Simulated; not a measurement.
# Ti₂BN₃: competing structures

Method: DFT PBE, scalar-relativistic, plane waves, PAW. Settings: cutoff 420 eV, Γ-centred meshes spaced at most about 0.3 Å⁻¹, and about 0.25 Å⁻¹ or finer for metals (2π included), Gaussian smearing. No spin polarisation.

Formation energies are uncorrected and refer to the elements' standard structures at the same level (N₂ as a molecule).

Temperature and zero-point effects are left out. The comparison covers the computed candidates alone.

Invented guesses were relaxed alike, and ends that match in structure were merged. ΔE counts from the first row. Coordination counts N atoms around B and Ti (those within 1.25 times the shortest such distance or 1.15 times the sum of covalent radii; a plus sign parts nearer from farther groups; the shortest distance is added where it is long for a bond). The ends were matched against large subsets of the Crystallography Open Database and the Materials Project, so a missing match doesn't prove that a structure is unreported.

| # | reached from | type and space group | atoms | Å³/atom | coordination | ΔE (meV/atom) | gap on mesh (eV) | in databases |
| --- | --- | --- | --- | --- | --- | --- | --- | --- |
| 1 | random cell | P-62m (No. 189) | 6 | 13.5 | Ti 3, B 3 | 0 | 0.00 | no match |
| 2 | Zr3HC2 type (P-3m1) | P-3m1 (No. 164) | 6 | 8.3 | Ti 6, B 6 from 1.9 Å | 36 | 0.00 | no match |
| 3 | ErCo3B2 type (P6/mmm) | P6/mmm (No. 191) | 6 | 10.9 | Ti 6, B 12 from 3.0 Å | 583 | 0.00 | no match |
| 4 | MgSc3Ru2 type (P4/mmm) | P4/mmm (No. 123) | 6 | 9.5 | Ti 4+4, B 8 from 2.5 Å | 883 | 0.00 | no match |

The lowest: Space group P-62m (No. 189), hexagonal, a = 5.284 Å, c = 3.357 Å. Around Ti lie 3 N at 1.92 Å; around B lie 3 N at 1.47 Å; N has 1 B at 1.47 Å and 2 Ti at 1.92 Å. Its energy over the elements is −0.72 eV/atom. Whether it is stable depends on the other phases of the system, which aren't compared here. An observed structure of this formula, if there is one, may be missing.

Space group P-62m (No. 189). a = 5.284 Å, b = 5.284 Å, c = 3.357 Å, α = 90.00°, β = 90.00°, γ = 120.00°
| atom | site | symmetry | x | y | z |
| --- | --- | --- | --- | --- | --- |
| Ti | 2d | -6.. | 0.3333 | 0.6667 | 0.5000 |
| B | 1b | -62m | 0.0000 | 0.0000 | 0.5000 |
| N | 3g | m2m | 0.7210 | 0.0000 | 0.5000 |

The second: Space group P-3m1 (No. 164), trigonal, a = 2.842 Å, c = 7.133 Å. Around Ti lie 6 N at 2.04–2.15 Å, 9 Ti at 2.84–2.93 Å and 3 B at 2.87 Å; B is surrounded by 6 N at 1.90 Å; around N on a site of symmetry -3m lie 6 Ti at 2.04 Å; around N on a site of symmetry 3m lie 3 B at 1.90 Å and 3 Ti at 2.15 Å. Counting N atoms around B and Ti, the first has Ti 3, B 3 and the second has Ti 6, B 6 from 1.9 Å. Cells relaxed within their symmetry can be saddle points. Some structure types and database cells were kept out of the candidates from the start, so a known form may be missing.
